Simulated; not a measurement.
The cell is a free-standing chair-type functionalised monolayer of GeH; cell and atoms were relaxed with r2SCAN. In-plane lattice: a = 4.012 Å, b = 4.012 Å, γ = 120.0°; thickness between the outer nuclei 3.80 Å. Ge has 1 H at 1.53 Å and 3 Ge at 2.43 Å; H has 1 Ge at 1.53 Å.

```
CELL_PARAMETERS angstrom
4.01182 0.00000 0.00000
-2.00591 3.47434 0.00000
0.00000 0.00000 31.37160
ATOMIC_POSITIONS crystal
Ge 0.33333 0.66667 0.33046
Ge 0.66667 0.33333 0.30706
H 0.33333 0.66667 0.37938
H 0.66667 0.33333 0.25814
```
The sheet repeats along a and b alone.

The questions ask for values computed with an electronic-structure code on this geometry. No magnetic order and no zero-point or thermal motion; the cell was built from a prototype and may be hypothetical.

Given (12×12×1 mesh): PBE gives a direct gap of 1.22 eV at Γ.

Q: How does the gap change from PBE to PBE+SOC (12×12×1)?

A: PBE+SOC gives a direct gap of 1.13 eV at Γ. The gap differs by -0.09 eV from PBE's.

Q: What does r2SCAN give for the gap (12×12×1 mesh)?

A: r2SCAN gives a direct gap of 1.55 eV at Γ. The gap differs by +0.33 eV from PBE's.

Q: Order these levels by the gap that they give, smallest first.
A. PBE
B. HSE06
C. LDA
D. PBE0
E. r2SCAN0
F. r2SCAN

A: C (1.08 eV), A (1.22 eV), F (1.55 eV), B (1.97 eV), D (2.60 eV), E (2.75 eV).

Only the levels marked +SOC include spin-orbit coupling.

The meshes of the hybrids are coarse, so their gaps aren't converged to the digits shown.

Set aside, since their points miss a band edge that the other levels read or their mesh is too coarse: Hartree-Fock.

Time and hardware: 9 timed runs behind this (inputs of 4 atoms) took 5.4 to 70 s of wall time each (median 39 s), on 2 threads of AMD EPYC 7R13 (Zen 3), plus one NVIDIA H100 GPU for 6 of the runs. Of these: LDA single point, 5.4 s on 2 threads; PBE0 single point, 70 s on one NVIDIA H100 GPU, with 2 threads. The times give a sense of scale, and aren't a controlled comparison. The hosts were shared, so the times are rough. The program was a development build.
